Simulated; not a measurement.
Input

```yaml
crystal:
  lattice:
    - [3.5579831475, 0.0, 0.0]
    - [-1.7789915738, 3.081303792, 0.0]
    - [0.0, 0.0, 5.8101864799]
  atoms:
    - { symbol: Bi, position: [0.3333333333, 0.6666666667, 0.25] }
    - { symbol: Bi, position: [0.6666666667, 0.3333333333, 0.75] }
hamiltonian:
  xc: pbesol
  pseudopotentials:
    kind: paw
    paw:
      Bi: "pseudopotentials/Bi.paw"
basis:
  ecutwfc: 420
  fft_grid_basis: typed
kpoints:
  mp_grid: { grid: [10, 10, 6], shift: [0, 0, 0] }
magnetization:
  spin_polarized: false
scf:
  occupations: { method: fermi_dirac, width: 0.1 }
relax:
  max_steps: 60
  f_tol: 0.01
  cell: {}
```

Output

```
Warning: the record states the generating functional pbe (its physics header spells it `PBE`), which answers neither for hamiltonian.xc's functional nor for the pbesol family's — results may be inconsistent (PPs are generated against a specific XC)
Engine: dft, x86_64-unknown-linux-gnu
Pseudopotentials: kind: paw
Pseudopotential: Bi, paw, valence charge 15, recommended cutoff 420 eV (normal) 
Functional definition: PBEsol
  exchange = pbesol_x
  correlation = pbesol_c
Crystal: 2 atoms, lattice volume = 63.698 Å³
Basis set: ecut = 420 eV, 1237 PW (Γ), exchange–correlation on 48×48×80 points (8 copies of the dense FFT grid, shifted against one another)
Bands: 19, of which v1, the nominal top of the filled ones, is band 15 counted from 1 (14 counted from 0)
Symmetry: 24 space group operations
Space group: P63/mmc (ITA 194), of the structure as read, at distance tolerance 4.0e-5 Å
k-points: 56 of 600
Non-local potential: Bi, projectors of the file, l = 0: 2, l = 1: 2, l = 2: 2, l = 3: 2
PAW form: soft (Blöchl's): semilocal exchange-correlation on the pseudo side does not see the compensation charge
PAW frozen core: Bi, regenerated for the run's functional, and the local potential with it (the file was generated under x = pbe(κ = 0.804, μ = 0.2195149727645171), c = pbe(β = 0.06672455060314922))
PAW one-centre angular grid: Bi, 590 points (default); XC on 64 Gauss nodes
Initial density: superposition of atomic densities (neutral atoms: chi_scale 0, normalization atom), corrected by the library's trained network
Initial wavefunctions: pseudopotential atomic-orbital guess
Functional: x = pbesol(κ = 0.804, μ = 0.12345679012345678), c = pbesol(β = 0.046)
SCF iter   1: F=—  HF=-24483.814421 eV  |F-HF|=—  |Δ(HF+E_count)|=         —  Δρ=1.20e-3  dr2=6.77e-4  ethr=1.77e-3  ⟨swp⟩=5.7  Hψ=5004  notcnv=0
SCF iter   2: F=—  HF=-24483.813244 eV  |F-HF|=—  |Δ(HF+E_count)|=   1.18e-3  Δρ=8.76e-4  dr2=3.76e-4  ethr=2.26e-6  ⟨swp⟩=2.3  Hψ=2296  notcnv=0
SCF iter   3: F=—  HF=-24483.813326 eV  |F-HF|=—  |Δ(HF+E_count)|=   8.17e-5  Δρ=4.25e-4  dr2=7.10e-5  ethr=1.25e-6  ⟨swp⟩=2.0  Hψ=1890  notcnv=0
SCF iter   4: F=—  HF=-24483.813287 eV  |F-HF|=—  |Δ(HF+E_count)|=   3.91e-5  Δρ=2.82e-4  dr2=3.13e-5  ethr=2.37e-7  ⟨swp⟩=1.9  Hψ=1629  notcnv=0
SCF iter   5: F=—  HF=-24483.813274 eV  |F-HF|=—  |Δ(HF+E_count)|=   1.23e-5  Δρ=8.74e-5  dr2=3.20e-6  ethr=1.04e-7  ⟨swp⟩=2.0  Hψ=1889  notcnv=0
SCF iter   6: F=—  HF=-24483.813273 eV  |F-HF|=—  |Δ(HF+E_count)|=   1.20e-6  Δρ=4.59e-5  dr2=8.55e-7  ethr=1.07e-8  ⟨swp⟩=2.0  Hψ=1882  notcnv=0
SCF iter   7: F=-24483.813273 eV  HF=-24483.813273 eV  |F-HF|=6.47e-8  |Δ(HF+E_count)|=   4.34e-7  Δρ=1.23e-5  dr2=6.26e-8  ethr=3.33e-10  ⟨swp⟩=4.0  Hψ=4769  notcnv=0
SCF 1 converged in 7 iterations: F = -24483.813273 eV  dr2 = 6.26e-8
relax step   1: F+E_penalty+E_count = -24483.81327265 eV  Δ(F+E_penalty+E_count) = +0.000e0 eV  max|allowed force component| = 3.932e-17 eV/Å  Δτ_max = 0.0000 Å  P = -3.068 GPa  Ω = 63.698 Å³  (7 SCF iters, dr2 threshold 1.00e-7 eV, accepted)
...
SCF 4 converged in 3 iterations: F = -24483.850388 eV  dr2 = 3.91e-9
relax step   4: F+E_penalty+E_count = -24483.85038756 eV  Δ(F+E_penalty+E_count) = -8.744e-5 eV  max|allowed force component| = 5.551e-17 eV/Å  Δτ_max = 0.0000 Å  P = -0.005 GPa  Ω = 60.127 Å³  energy of the carried Pulay correction = +6.308e-4 eV  (3 SCF iters, dr2 threshold 5.87e-8 eV, accepted)
Initial wavefunctions: pseudopotential atomic-orbital guess (no wavefunctions were taken with the density)
iter 1 solved again at ethr=1.21e-7 eV; its pass at ethr=3.10e-3 eV (dr2=3.64e-5 eV) is discarded
SCF iter   1: F=—  HF=-24483.849690 eV  |F-HF|=—  |Δ(HF+E_count)|=         —  Δρ=7.57e-5  dr2=7.23e-7  ethr=1.21e-7  ⟨swp⟩=3.7  Hψ=8101  notcnv=0
SCF iter   2: F=—  HF=-24483.849701 eV  |F-HF|=—  |Δ(HF+E_count)|=   1.11e-5  Δρ=3.90e-5  dr2=1.72e-7  ethr=2.41e-9  ⟨swp⟩=2.9  Hψ=1963  notcnv=0
SCF iter   3: F=—  HF=-24483.849701 eV  |F-HF|=—  |Δ(HF+E_count)|=   2.26e-8  Δρ=4.64e-6  dr2=3.05e-9  ethr=5.73e-10  ⟨swp⟩=3.0  Hψ=1971  notcnv=0
SCF iter   4: F=—  HF=-24483.849701 eV  |F-HF|=—  |Δ(HF+E_count)|=  7.13e-10  Δρ=4.02e-7  dr2=7.80e-11  ethr=1.02e-11  ⟨swp⟩=2.0  Hψ=1334  notcnv=0
SCF iter   5: F=-24483.849701 eV  HF=-24483.849701 eV  |F-HF|=3.64e-12  |Δ(HF+E_count)|=  1.49e-10  Δρ=1.00e-7  dr2=6.90e-12  ethr=1.00e-12  ⟨swp⟩=6.2  Hψ=4974  notcnv=0
SCF 5 converged in 5 iterations: F = -24483.849701 eV  dr2 = 6.90e-12
relax step   5: F+E_penalty+E_count = -24483.84970076 eV  Δ(F+E_penalty+E_count) = +6.868e-4 eV  max|allowed force component| = 2.313e-17 eV/Å  Δτ_max = 0.0000 Å  P = -0.002 GPa  Ω = 60.127 Å³  stress off target by 3.45e-3 GPa  SCF on the basis re-selected at this cell (its energy is not comparable with the rows above)  (5 SCF iters)
basis re-selected at this cell: Δ(F+E_penalty+E_count) = +6.868e-4 eV, ΔP = +0.003 GPa vs the last step (what re-selecting the basis moved, of the pressure what is left beyond the Pulay correction that the steps carried, after the strain that the cell walked since its last selection, with what the two solves' SCF thresholds leave and, on support functions, any second-order correction that the steps lacked; it is no measure of the basis error at this ecutwfc). This SCF's stress stands 3.45e-3 GPa from its target on what of the cell is left free (relax.cell.stress_tol is 5.00e-2 GPa) and its largest allowed force component is 2.31e-17 eV/Å (relax.f_tol is 1.00e-2 eV/Å): within both
SCF converged after 5 iterations
Free energy (F): -24483.849701 eV
Harris-Foulkes:  -24483.849701 eV  (|F-HF|=3.64e-12)
Internal energy: -24483.816320 eV  (E = F + TS)
E sigma→0 (E₀):  -24483.833010 eV
Entropy (-TS):   -0.033381 eV (-16.691 meV/atom)
Fermi energy:    12.233072 eV
--- Per-component energies (eV) ---
  E_band       = -151.868645
  E_kinetic    = 605.441309
  E_local      = -2750.129929  (includes V_loc(G=0)·N_el)
  E_nonlocal   = 1123.962019
  E_hartree    = 866.144098
  E_xc         = -301.350628
  E_vxc        = -289.279153  (∫ρ·V_xc dr)
  E_paw        = -21018.684654  (= ΣΔE_a)
  E_vpaw       = -574.150058  (= ΣTr[D̂ρ^β])
  E_aug_tail   = -0.000924  (compensation charges beyond the density's cutoff)
  E_ewald      = -3009.377117
  E_core_change = 0.179504  (= ΣΔE_core)
  E_smearing   = -0.033381  (= −TS)
  E_closure    = 0.000000  (closes the sum)
  Σ components = -24483.849701   (vs F -24483.849701, Δ=0.00e0)
--- Forces (eV/Å), atoms counted from 1 ---
  atom   1  Bi     0.00000000    -0.00000000     0.00000000
  atom   2  Bi    -0.00000000     0.00000000     0.00000000
  max |Σ_I F_I| component: 9.25e-18 eV/Å
--- Stress (GPa, compression-positive) ---
       -0.003447       0.000000       0.000000
        0.000000      -0.003447       0.000000
        0.000000       0.000000       0.001165
  P = ⅓ Tr σ = -0.0019 GPa (-0.019 kbar)
--- Relaxed structure (4 steps of the walk, 4 accepted, 1 SCFs on fresh bases) ---
  F+E_penalty+E_count = -24483.84970076 eV   max|allowed force component| = 2.313e-17 eV/Å   (the final SCF, on the basis selected at the relaxed cell)
  cell:  # Å, volume = 60.1270 Å³
    - [3.4853604170054306, 2.827834981332386e-11, 0.0]
    - [-1.7426802085272048, 3.018410662457288, 0.0]
    - [0.0, 0.0, 5.715359841636472]
  atoms:
    - { symbol: Bi, position: [0.33333333333333326, 0.6666666666666666, 0.24999999999999997] }
    - { symbol: Bi, position: [0.6666666666666665, 0.3333333333333333, 0.7499999999999999] }
```

Timing: the PBEsol relaxation behind this (2 atoms in its input) needed 4.5 s (wall time) on 2 threads (processor not recorded). The program was a development build.
